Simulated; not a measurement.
# AlSi5 and its competing phases

Method: DFT PBE, scalar-relativistic, plane waves, PAW. Settings: cutoff 420 eV, Γ-centred meshes spaced at most about 0.3 Å⁻¹, and about 0.25 Å⁻¹ or finer for metals (2π included), Gaussian smearing. No spin polarisation.

Formation energies are uncorrected and refer to the elements' standard structures at the same level.

These are static total energies at zero pressure.

The only competitors are the elements: no database compound of this system was among the rivals.

The candidate was reached from: a relaxed cell, shaken at random and relaxed again.

```yaml
crystal:
  lattice:
    - [4.81011, 0.00000, 0.00000]
    - [0.00000, 4.93395, 0.00000]
    - [0.00000, 0.00000, 8.01776]
  atoms:
    - { symbol: Al, position: [0.75000, 0.00000, 0.72737] }
    - { symbol: Al, position: [0.25000, 0.00000, 0.27263] }
    - { symbol: Si, position: [0.75000, 0.00000, 0.39432] }
    - { symbol: Si, position: [0.25000, 0.00000, 0.93422] }
    - { symbol: Si, position: [0.25000, 0.00000, 0.60568] }
    - { symbol: Si, position: [0.75000, 0.00000, 0.06578] }
    - { symbol: Si, position: [0.25000, 0.50000, 0.54445] }
    - { symbol: Si, position: [0.75000, 0.50000, 0.12201] }
    - { symbol: Si, position: [0.75000, 0.50000, 0.45555] }
    - { symbol: Si, position: [0.75000, 0.50000, 0.79221] }
    - { symbol: Si, position: [0.25000, 0.50000, 0.20779] }
    - { symbol: Si, position: [0.25000, 0.50000, 0.87799] }
```

Question: Is it stable, and against what?

Answer: Not stable. Its formation energy is 0.276 eV/atom. The lowest competing mixture at this composition is this:

| phase | space group | source | share of atoms | ΔE_f (eV/atom) |
| --- | --- | --- | --- | --- |
| Al | - | element | 0.1667 | 0.000 |
| Si | - | element | 0.8333 | -0.0007 |

The lowest database cell of Si (-0.0007) lies slightly below the reference, hence the non-zero entry.

The mixture lies at -0.001 eV/atom, and the candidate lies 0.28 eV/atom above it. The candidate matches no cell in the subsets of the Crystallography Open Database and the Materials Project at hand. A phase this far over the hull is unlikely to be made. It holds Si–Si bonds in all directions (shortest 2.50 Å).
